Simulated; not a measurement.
# Zn16CO18 slab: relaxing the atoms and phonons, part 2 of 2

Aim: for Zn16CO18 slab, 2 runs in a chain (relaxing the atoms and phonons).

DFT PBE, scalar-relativistic, plane waves, PAW.

**3. Phonons**

It takes the final geometry of step 2.

Contents of input.yaml:

```yaml
crystal:
  lattice:
    - [6.574, 0.0, 0.0]
    - [0.0, 5.305, 0.0]
    - [0.0, 0.0, 25.0]
  atoms:
    - { symbol: Zn, position: [0.25, 0.0, 0.04] }
    - { symbol: Zn, position: [0.0, 0.5, 0.077955] }
    - { symbol: O, position: [0.25, 0.3797, 0.04] }
    - { symbol: O, position: [0.0, 0.8797, 0.077955] }
    - { symbol: Zn, position: [0.0, 0.0, 0.153865] }
    - { symbol: Zn, position: [0.25, 0.5, 0.19182] }
    - { symbol: O, position: [0.0, 0.3797, 0.153865] }
    - { symbol: O, position: [0.25, 0.8797, 0.19182] }
    - { symbol: Zn, position: [0.2496285745, 0.0044648283, 0.2669899351] }
    - { symbol: Zn, position: [0.0041405249, 0.5061110491, 0.3065071936] }
    - { symbol: O, position: [0.249603498, 0.3823190462, 0.2682941266] }
    - { symbol: O, position: [-0.0005541229, 0.8828806586, 0.30338242] }
    - { symbol: Zn, position: [-0.0189765505, 0.0126340297, 0.3779952429] }
    - { symbol: Zn, position: [0.2492162531, 0.4295770952, 0.4338256467] }
    - { symbol: O, position: [0.0045645462, 0.3848261638, 0.3839423058] }
    - { symbol: O, position: [0.249299334, 0.8907429326, 0.4085355104] }
    - { symbol: Zn, position: [0.75, 0.0, 0.04] }
    - { symbol: Zn, position: [0.5, 0.5, 0.077955] }
    - { symbol: O, position: [0.75, 0.3797, 0.04] }
    - { symbol: O, position: [0.5, 0.8797, 0.077955] }
    - { symbol: Zn, position: [0.5, 0.0, 0.153865] }
    - { symbol: Zn, position: [0.75, 0.5, 0.19182] }
    - { symbol: O, position: [0.5, 0.3797, 0.153865] }
    - { symbol: O, position: [0.75, 0.8797, 0.19182] }
    - { symbol: Zn, position: [0.7495866979, 0.0064531493, 0.2664864318] }
    - { symbol: Zn, position: [0.4949966723, 0.5061073157, 0.3065253351] }
    - { symbol: O, position: [0.7495657622, 0.3850886466, 0.269502668] }
    - { symbol: O, position: [0.4997694437, 0.8828737977, 0.3034015691] }
    - { symbol: Zn, position: [0.5176249944, 0.0126340199, 0.378041422] }
    - { symbol: Zn, position: [0.7493411152, 0.532343695, 0.4074932293] }
    - { symbol: O, position: [0.494060729, 0.3848381019, 0.3839824014] }
    - { symbol: O, position: [0.7493737698, 0.883936443, 0.4159808334] }
    - { symbol: C, position: [0.2490236062, 0.9114757407, 0.4632522185] }
    - { symbol: O, position: [0.2489639129, 1.1291834006, 0.4838823659] }
    - { symbol: O, position: [0.2488684297, 0.7038829481, 0.4885156467] }
scf:
  occupations: { method: fixed }
output:
  forces: true
hamiltonian:
  xc: pbe
kpoints:
  mp_grid: { grid: [3, 4, 1] }
phonons:
  method: fd
  supercell: [1, 1, 1]
  displaced_sites: [32, 33, 34]
  rigid_motions: translations
```

The run is started by

```bash
$ dft run input.yaml --threads 12 --pin off --max-ram 16384MiB --backend cpu --events-out ev --progress --plain --runs-dir out
```

Output:

```text
Warning: RAYON_NUM_THREADS=12 ignored (pool sized by the plan → 12); use --threads N
Engine: dft, x86_64-unknown-linux-gnu
Pseudopotentials: kind: paw
Pseudopotential: Zn, paw, valence charge 12, recommended cutoff 420 eV (normal), Zn.paw
Pseudopotential: O, paw, valence charge 6, recommended cutoff 420 eV (normal), O.paw
Pseudopotential: C, paw, valence charge 4, recommended cutoff 420 eV (normal), C.paw
Functional definition: PBE
  parameter kappa = 0.804
  parameter beta = 0.06672455060314922
  exchange = pbe_x(kappa = kappa, mu = beta*pi^2/3)
  correlation = pbe_c(beta = beta)
Crystal: 35 atoms, lattice volume = 871.877 Å³
Basis set: ecut = 420 eV, 16959 PW (Γ), exchange–correlation on 90×72×360 points (8 copies of the dense FFT grid, shifted against one another)
Bands: 187, of which v1, the nominal top of the filled ones, is band 152 counted from 1 (151 counted from 0)
Symmetry: 1 space group operations
k-points: 7 of 12 (time reversal used)
Non-local potential: Zn, projectors of the file, l = 0: 2, l = 1: 2, l = 2: 3, l = 3: 1
Non-local potential: O, projectors of the file, l = 0: 2, l = 1: 2, l = 2: 1
Non-local potential: C, projectors of the file, l = 0: 2, l = 1: 2, l = 2: 1
PAW form: soft (Blöchl's): semilocal exchange-correlation on the pseudo side does not see the compensation charge
PAW one-centre angular grid: Zn, 590 points (default); XC on 64 Gauss nodes
PAW one-centre angular grid: O, 110 points (default); XC on 64 Gauss nodes
PAW one-centre angular grid: C, 110 points (default); XC on 64 Gauss nodes
Initial density: superposition of atomic densities (neutral atoms: chi_scale 0, normalization atom), corrected by the library's trained network
Initial wavefunctions: pseudopotential atomic-orbital guess
Functional: x = pbe(κ = 0.804, μ = 0.2195149727645171), c = pbe(β = 0.06672455060314922)
SCF iter   1: F=—  HF=-63570.697563 eV  |F-HF|=—  |Δ(HF+E_count)|=         —  Δρ=2.21e-3  dr2=1.75e-1  ethr=1.77e-3  ⟨swp⟩=5.3  Hψ=5036  notcnv=0  defer=230
preconditioner: auto → Resta (q_TF=auto, 2.289 Å⁻¹)  ε∞=4.3  [insulator: Δε(μ)=0.416 eV  Ē_g=12.105 eV  n_scr=168 (ndim 8)  ℏωp=21.9 eV  f_vac=0.498  ε∞_Penn≈4.3  vacuum switching on, ρ_ref=1.1e-2 e/Å³]
SCF iter   2: F=—  HF=-63570.674697 eV  |F-HF|=—  |Δ(HF+E_count)|=   2.29e-2  Δρ=1.11e-3  dr2=5.40e-2  ethr=5.76e-5  ⟨swp⟩=2.0  Hψ=2464  notcnv=0  defer=231
SCF iter   3: F=—  HF=-63570.662652 eV  |F-HF|=—  |Δ(HF+E_count)|=   1.20e-2  Δρ=9.65e-4  dr2=1.15e-2  ethr=1.77e-5  ⟨swp⟩=2.4  Hψ=2180  notcnv=0  defer=231
SCF iter   4: F=—  HF=-63570.659999 eV  |F-HF|=—  |Δ(HF+E_count)|=   2.65e-3  Δρ=3.39e-4  dr2=8.93e-4  ethr=3.80e-6  ⟨swp⟩=2.0  Hψ=2480  notcnv=0  defer=229
SCF iter   5: F=—  HF=-63570.660004 eV  |F-HF|=—  |Δ(HF+E_count)|=   4.79e-6  Δρ=2.36e-4  dr2=4.52e-4  ethr=2.94e-7  ⟨swp⟩=2.0  Hψ=2177  notcnv=0  defer=231
SCF iter   6: F=—  HF=-63570.659942 eV  |F-HF|=—  |Δ(HF+E_count)|=   6.16e-5  Δρ=5.66e-5  dr2=3.14e-5  ethr=1.49e-7  ⟨swp⟩=2.0  Hψ=2169  notcnv=0  defer=218
SCF iter   7: F=—  HF=-63570.659929 eV  |F-HF|=—  |Δ(HF+E_count)|=   1.29e-5  Δρ=3.28e-5  dr2=8.25e-6  ethr=1.03e-8  ⟨swp⟩=2.0  Hψ=2169  notcnv=0  defer=213
SCF iter   8: F=—  HF=-63570.659907 eV  |F-HF|=—  |Δ(HF+E_count)|=   2.29e-5  Δρ=1.17e-5  dr2=9.97e-7  ethr=2.71e-9  ⟨swp⟩=2.0  Hψ=2224  notcnv=0  defer=212
SCF iter   9: F=—  HF=-63570.659907 eV  |F-HF|=—  |Δ(HF+E_count)|=   5.54e-7  Δρ=5.53e-6  dr2=2.48e-7  ethr=3.28e-10  ⟨swp⟩=2.0  Hψ=2168  notcnv=0  defer=212
SCF iter  10: F=—  HF=-63570.659907 eV  |F-HF|=—  |Δ(HF+E_count)|=   6.33e-8  Δρ=1.91e-6  dr2=2.93e-8  ethr=8.15e-11  ⟨swp⟩=2.0  Hψ=2163  notcnv=0  defer=212
[... 5 lines left out ...]
SCF 1 converged in 15 iterations: F = -63570.659907 eV  dr2 = 5.97e-12
Initial density: handed on by an earlier stage of this run
Initial wavefunctions: those handed on with the density
[... 2 lines left out ...]
preconditioner: auto → Resta (q_TF=auto, 2.289 Å⁻¹)  ε∞=4.3  [insulator: Δε(μ)=0.622 eV  Ē_g=12.087 eV  n_scr=168 (ndim 8)  ℏωp=21.9 eV  f_vac=0.499  ε∞_Penn≈4.3  vacuum switching on, ρ_ref=1.1e-2 e/Å³]
[... 9 lines left out ...]
SCF 2 converged in 10 iterations: F = -63570.659897 eV  dr2 = 3.65e-12
[... 2 lines left out ...]
preconditioner: auto → Resta (q_TF=auto, 2.289 Å⁻¹)  ε∞=4.3  [insulator: Δε(μ)=0.622 eV  Ē_g=12.086 eV  n_scr=168 (ndim 8)  ℏωp=21.9 eV  f_vac=0.499  ε∞_Penn≈4.3  vacuum switching on, ρ_ref=1.1e-2 e/Å³]
[... 7 lines left out ...]
SCF 3 converged in 8 iterations: F = -63570.659896 eV  dr2 = 3.69e-12
[... 11 lines left out ...]
SCF 4 converged in 10 iterations: F = -63570.659784 eV  dr2 = 5.95e-12
[... 9 lines left out ...]
SCF 5 converged in 8 iterations: F = -63570.659753 eV  dr2 = 2.41e-12
[... 12 lines left out ...]
SCF 6 converged in 11 iterations: F = -63570.659802 eV  dr2 = 6.36e-13
[... 9 lines left out ...]
SCF 7 converged in 8 iterations: F = -63570.659843 eV  dr2 = 2.57e-12
[... 11 lines left out ...]
SCF 8 converged in 10 iterations: F = -63570.659897 eV  dr2 = 3.71e-12
[... 9 lines left out ...]
SCF 9 converged in 8 iterations: F = -63570.659896 eV  dr2 = 2.85e-12
[... 11 lines left out ...]
SCF 10 converged in 10 iterations: F = -63570.659754 eV  dr2 = 5.94e-12
[... 9 lines left out ...]
SCF 11 converged in 8 iterations: F = -63570.659751 eV  dr2 = 2.38e-12
[... 11 lines left out ...]
SCF 12 converged in 10 iterations: F = -63570.659823 eV  dr2 = 5.22e-12
[... 9 lines left out ...]
SCF 13 converged in 8 iterations: F = -63570.659856 eV  dr2 = 2.58e-12
[... 10 lines left out ...]
SCF 14 converged in 9 iterations: F = -63570.659845 eV  dr2 = 3.18e-12
[... 8 lines left out ...]
SCF 15 converged in 7 iterations: F = -63570.659828 eV  dr2 = 4.88e-12
[... 12 lines left out ...]
SCF 16 converged in 11 iterations: F = -63570.659610 eV  dr2 = 6.42e-13
[... 9 lines left out ...]
SCF 17 converged in 8 iterations: F = -63570.659698 eV  dr2 = 2.85e-12
[... 11 lines left out ...]
SCF iter  11: F=-63570.659798 eV  HF=-63570.659798 eV  |F-HF|=2.98e-10  |Δ(HF+E_count)|=  1.82e-10  Δρ=1.67e-8  dr2=2.22e-12  ethr=1.00e-12  ⟨swp⟩=6.0  Hψ=6504  notcnv=0
SCF 18 converged in 11 iterations: F = -63570.659798 eV  dr2 = 2.22e-12
iter 1 solved again at ethr=2.50e-11 eV; its pass at ethr=3.10e-3 eV (dr2=7.61e-8 eV) is discarded
SCF iter   1: F=—  HF=-63570.659719 eV  |F-HF|=—  |Δ(HF+E_count)|=         —  Δρ=5.51e-6  dr2=7.77e-8  ethr=2.50e-11  ⟨swp⟩=3.0  Hψ=4694  notcnv=0  defer=112
SCF iter   2: F=—  HF=-63570.659700 eV  |F-HF|=—  |Δ(HF+E_count)|=   1.92e-5  Δρ=3.10e-6  dr2=3.76e-8  ethr=2.50e-11  ⟨swp⟩=3.0  Hψ=3120  notcnv=0  defer=112
SCF iter   3: F=—  HF=-63570.659700 eV  |F-HF|=—  |Δ(HF+E_count)|=   1.15e-9  Δρ=1.79e-6  dr2=8.23e-9  ethr=1.24e-11  ⟨swp⟩=2.0  Hψ=2010  notcnv=0  defer=112
SCF iter   4: F=—  HF=-63570.659700 eV  |F-HF|=—  |Δ(HF+E_count)|=   2.79e-9  Δρ=1.23e-6  dr2=3.80e-9  ethr=2.71e-12  ⟨swp⟩=1.0  Hψ=1105  notcnv=0  defer=112
SCF iter   5: F=—  HF=-63570.659700 eV  |F-HF|=—  |Δ(HF+E_count)|=   2.79e-9  Δρ=3.02e-7  dr2=3.18e-10  ethr=1.25e-12  ⟨swp⟩=2.0  Hψ=2133  notcnv=0  defer=112
SCF iter   6: F=—  HF=-63570.659700 eV  |F-HF|=—  |Δ(HF+E_count)|=  5.09e-11  Δρ=1.12e-7  dr2=3.32e-11  ethr=1.00e-12  ⟨swp⟩=1.0  Hψ=1105  notcnv=0  defer=112
SCF iter   7: F=—  HF=-63570.659700 eV  |F-HF|=—  |Δ(HF+E_count)|=  1.96e-10  Δρ=5.61e-8  dr2=9.26e-12  ethr=1.00e-12  ⟨swp⟩=1.0  Hψ=1105  notcnv=0  defer=112
SCF iter   8: F=-63570.659700 eV  HF=-63570.659700 eV  |F-HF|=5.82e-11  |Δ(HF+E_count)|=  1.96e-10  Δρ=2.61e-8  dr2=2.63e-12  ethr=1.00e-12  ⟨swp⟩=6.0  Hψ=6340  notcnv=0
SCF 19 converged in 8 iterations: F = -63570.659700 eV  dr2 = 2.63e-12
SCF converged after 15 iterations
Free energy (F): -63570.659907 eV
Harris-Foulkes:  -63570.659907 eV  (|F-HF|=4.07e-10)
Internal energy: -63570.659907 eV  (E = F + TS)
E sigma→0 (E₀):  -63570.659907 eV
Fermi energy:    0.126723 eV
--- Per-component energies (eV) ---
  E_band       = -1725.381949
  E_kinetic    = 5312.028038
  E_local      = -308883.402966  (includes V_loc(G=0)·N_el)
  E_nonlocal   = 10801.513581
  E_hartree    = 150354.353176
  E_xc         = -3543.784244
  E_vxc        = -2550.642961  (∫ρ·V_xc dr)
  E_paw        = -32258.022512  (= ΣΔE_a)
  E_vpaw       = -7113.621363  (= ΣTr[D̂ρ^β])
  E_aug_tail   = 0.037515  (compensation charges beyond the density's cutoff)
  E_ewald      = 114646.617506
  E_smearing   = -0.000000  (= −TS)
  E_closure    = -0.000000  (closes the sum)
  Σ components = -63570.659907   (vs F -63570.659907, Δ=0.00e0)
--- Forces (eV/Å), atoms counted from 1 ---
  atom   1  Zn     0.00002965     1.42339877     1.16597555
  atom   2  Zn    -0.00087766    -0.68201657    -0.85892372
  atom   3  O     -0.00007539    -0.76631307     0.29238945
  atom   4  O     -0.00042622    -0.08484235    -0.86611641
  atom   5  Zn     0.00939562     0.22175811     0.12401752
  atom   6  Zn    -0.00036567    -0.04981578    -0.10591554
  atom   7  O     -0.01783145    -0.05020320     0.42609590
  atom   8  O     -0.00115426    -0.00007089    -0.22609508
  atom   9  Zn    -0.00013319    -0.00013967    -0.00060314
  atom  10  Zn    -0.00054882     0.00027600     0.00120743
  atom  11  O      0.00007342     0.00033827    -0.00095589
  atom  12  O     -0.00022011    -0.00020891    -0.00212437
  atom  13  Zn     0.00197732     0.00011164     0.00212071
  atom  14  Zn     0.00087954     0.00462892     0.00984423
  atom  15  O     -0.00400364    -0.00156460    -0.00392543
  atom  16  O      0.00034725     0.00531209    -0.00609430
  atom  17  Zn    -0.00000099     1.42403166     1.16519545
  atom  18  Zn     0.00080585    -0.68202714    -0.85885733
  atom  19  O     -0.00004263    -0.76677968     0.29080686
  atom  20  O      0.00022171    -0.08484199    -0.86618076
  atom  21  Zn    -0.00998332     0.22177526     0.12378943
  atom  22  Zn    -0.00101362    -0.07458701     0.03270236
  atom  23  O      0.01487619    -0.05024818     0.42590435
  atom  24  O     -0.00151210     0.00212156    -0.26472383
  atom  25  Zn     0.00004268     0.00140026     0.00279548
  atom  26  Zn     0.00131471    -0.00010999     0.00121497
  atom  27  O      0.00036323     0.00141441    -0.00086581
  atom  28  O      0.00093888     0.00044657    -0.00082705
  atom  29  Zn    -0.00195101     0.00061620     0.00157609
  atom  30  Zn     0.00011471    -0.00147537     0.00111058
  atom  31  O      0.00432686    -0.00150268    -0.00471387
  atom  32  O      0.00071878     0.00007809    -0.00436306
  atom  33  C      0.00342483    -0.01766700     0.01948883
  atom  34  O      0.00005720     0.00039789    -0.00662866
  atom  35  O      0.00023185     0.00631285    -0.00831816
  max |Σ_I F_I| component: 4.47e-6 eV/Å
--- Band table (eV; the first three rows and the last of 7) ---
  k-point 0: bands = ["-22.0544", "-19.1870", "-18.8922", "-17.9844", "-17.8382", "-17.6173", "-17.5939", "-17.4765", "-17.4732", "-17.4370", "-17.3274", "-17.2794", "-17.2179", "-17.1762", "-17.1329", "-16.8522", "-16.0425", "-15.8727", "-8.4576", "-7.3323", "-6.5987", "-6.2958", "-6.2383", "-6.0691", "-6.0472", "-6.0144", "-5.9551", "-5.9524", "-5.9418", "-5.8913", "-5.8816", "-5.8350", "-5.8166", "-5.8070", "-5.7815", "-5.7713", "-5.7385", "-5.7218", "-5.6855", "-5.6503", "-5.6471", "-5.6255", "-5.6001", "-5.5522", "-5.5221", "-5.5208", "-5.5016", "-5.4677", "-5.4331", "-5.4325", "-5.3703", "-5.3419", "-5.3381", "-5.3169", "-5.3011", "-5.2797", "-5.2512", "-5.2415", "-5.2082", "-5.1971", "-5.1332", "-5.0967", "-5.0692", "-5.0665", "-5.0329", "-4.9794", "-4.9624", "-4.9470", "-4.9398", "-4.9125", "-4.8748", "-4.8008", "-4.8006", "-4.7838", "-4.7591", "-4.7519", "-4.7409", "-4.7378", "-4.7087", "-4.7018", "-4.6384", "-4.6293", "-4.6285", "-4.6089", "-4.5752", "-4.5418", "-4.5416", "-4.5277", "-4.5172", "-4.4988", "-4.4884", "-4.4779", "-4.4728", "-4.4360", "-4.3642", "-4.3633", "-4.3555", "-4.3283", "-4.2548", "-4.2192", "-4.1903", "-4.1863", "-4.1772", "-4.1126", "-3.9662", "-3.9610", "-3.9216", "-3.8240", "-3.8099", "-3.7555", "-3.7367", "-3.4866", "-3.4187", "-3.2044", "-3.1732", "-3.0978", "-3.0767", "-2.9052", "-2.8719", "-2.8477", "-2.7823", "-2.7613", "-2.5502", "-2.4712", "-2.2680", "-2.2230", "-1.8594", "-1.8571", "-1.7802", "-1.7306", "-1.6236", "-1.5055", "-1.4796", "-1.4515", "-1.4051", "-1.3087", "-1.2887", "-1.2341", "-1.1460", "-1.1337", "-1.0772", "-0.9151", "-0.8488", "-0.7285", "-0.6434", "-0.4969", "-0.4273", "-0.4040", "-0.3827", "-0.2668", "-0.2327", "0.1267", "0.7490", "1.6742", "2.8316", "3.5570", "3.9843", "4.8036", "5.1598", "5.1721", "5.3783", "5.4598", "5.6974", "5.8141", "5.8637", "6.1190", "6.3110", "6.5627", "6.6658", "6.6921", "6.8055", "7.1619", "7.3439", "7.3567", "7.4062", "7.4256", "7.5139", "7.6186", "7.6430", "7.8441", "7.9161", "8.1452", "8.1828", "8.2754", "8.2982", "8.3573", "8.8046"]
[... 3 lines left out ...]
--- Phonons: 18 displaced members + reference (amplitude 0.0025 Å, Σ member SCF iterations 163) ---
  symmetry images taken by strict's conditions (phonons.symmetry_images: auto; settled by no image being taken that strict refuses)
  force constants formed among 3 of 35 sites (C 32, O 33, O 34); the other 32 at rest. The modes move the named sites alone.
  the frequencies, the zero-point energy and the sums are of the block with the acoustic sum rule laid on its rows. Row sums over every site: 2.0e-4 eV/Å² at the most
  transpose residual: 5.1e-4 eV/Å²
  largest component of a force at the reference: 1.9e-2 eV/Å on a named site, 1.4e0 eV/Å on a site at rest
  frequencies among the named sites at Γ of the cell (cm⁻¹): 102.51 145.34 280.88 456.19 537.01 771.06 847.83 1300.81 1554.58
  unstable modes among the named sites: 0
  frequencies as built, with no sum rule (cm⁻¹): 102.51 145.35 280.88 456.19 537.01 771.06 847.83 1300.81 1554.58
  zero-point energy: 0.371717 eV/cell   skipped modes (ω ≤ 0): 0
  not written: the harmonic force-constant file, the file of eigenvectors (these modes' are written with the force constants), the density of states and the dispersion, which are of every site
```

It took 4.3 min on 12 threads of Intel Xeon Platinum 8375C at 2.90GHz (Ice Lake), shared host; peak memory 4.7 GiB.

**4. Results**

This closing draws on all 2 parts.

| step | energy (eV) | gap on the mesh (eV) | time |
| --- | --- | --- | --- |
| 2 | -63570.660 | 0.62 | 4.2 min |

```
            quantity                                               value
local modes (step 3)  103, 145, 281, 456, 537, 771, 848, 1301, 1555 cm⁻¹
```

What this shows: The modes of step 3 move 3 of the 35 atoms alone, the rest held, so they are local, harmonic estimates and the soft ones are least sound.

The gaps are Kohn-Sham values of a semilocal functional, not quasiparticle or optical gaps. Such gaps usually fall short of the measured ones.
